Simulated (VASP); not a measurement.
The system is Hf2ZrGe3.

```
CELL_PARAMETERS angstrom
6.01072 0.00000 0.00000
-3.00536 5.20544 0.00000
0.00000 0.00000 3.45091
ATOMIC_POSITIONS crystal
Zr 0.00000 0.00000 0.00000
Hf 0.33333 0.66667 0.00000
Hf 0.66667 0.33333 0.00000
Ge 0.50000 0.00000 0.50000
Ge 0.50000 0.50000 0.50000
Ge 0.00000 0.50000 0.50000
```

The cell was built by a generator and needn't be a form met in nature.

```yaml
Program: VASP 6.6.1
Task: relaxation of cell and atoms
Functional: PBE
Potentials_or_basis: VASP PAW PBE potentials, release 64 (Zr_sv, Hf_pv, Ge_d)
Cutoff: 520 eV
k_mesh: 4 × 4 × 5
Occupations: gaussian, width 0.15 eV
Spin: no spin polarisation
```

At the start: pressure 31.3 GPa; volume 18.00 Å³/atom.

Where does the relaxation end?

Over 11 steps the energy falls by 631.9 meV/atom and the volume is 20.19 Å³/atom (+12.2 %); space group P6/mmm (No. 191, to 0.05 Å).

The path:
```tsv
step	energy change (eV)	largest force (eV/Å)	pressure (GPa)	volume (Å³)
1	0.0000	0.0000	31.28	107.97
2	-0.1176	0.0000	-16.35	171.41
3	-2.6106	0.0000	-3.65	134.88
4	-2.6210	0.0000	-2.22	133.69
5	-2.6253	0.0000	-2.61	134.23
6	-3.0650	0.0000	-1.97	130.47
7	-3.7414	0.0000	3.92	117.32
8	-3.7517	0.0000	1.49	120.45
9	-3.7666	0.0000	2.54	118.84
10	-3.7224	0.0000	-3.45	124.92
11	-3.7913	0.0000	0.12	121.15
```

Final structure:
```yaml
crystal:
  lattice:
    - [5.57519, 0.00000, 0.00000]
    - [-2.78760, 4.82826, 0.00000]
    - [0.00000, 0.00000, 4.50065]
  atoms:
    - { symbol: Zr, position: [0.00000, 0.00000, 0.00000] }
    - { symbol: Hf, position: [0.33333, 0.66667, 0.00000] }
    - { symbol: Hf, position: [0.66667, 0.33333, 0.00000] }
    - { symbol: Ge, position: [0.50000, 0.00000, 0.50000] }
    - { symbol: Ge, position: [0.50000, 0.50000, 0.50000] }
    - { symbol: Ge, position: [0.00000, 0.50000, 0.50000] }
```

Caveat: the k mesh is coarse (spacing up to 0.36 Å⁻¹), so the values aren't converged.

The PBE cell relaxation behind this (6 atoms in its input) needed 9.7 min (wall time) on one MPI rank of Intel Xeon Platinum 8488C (Sapphire Rapids). Launch command: `mpirun -np 1 vasp_std > vasp.out`. The host was shared with other jobs.
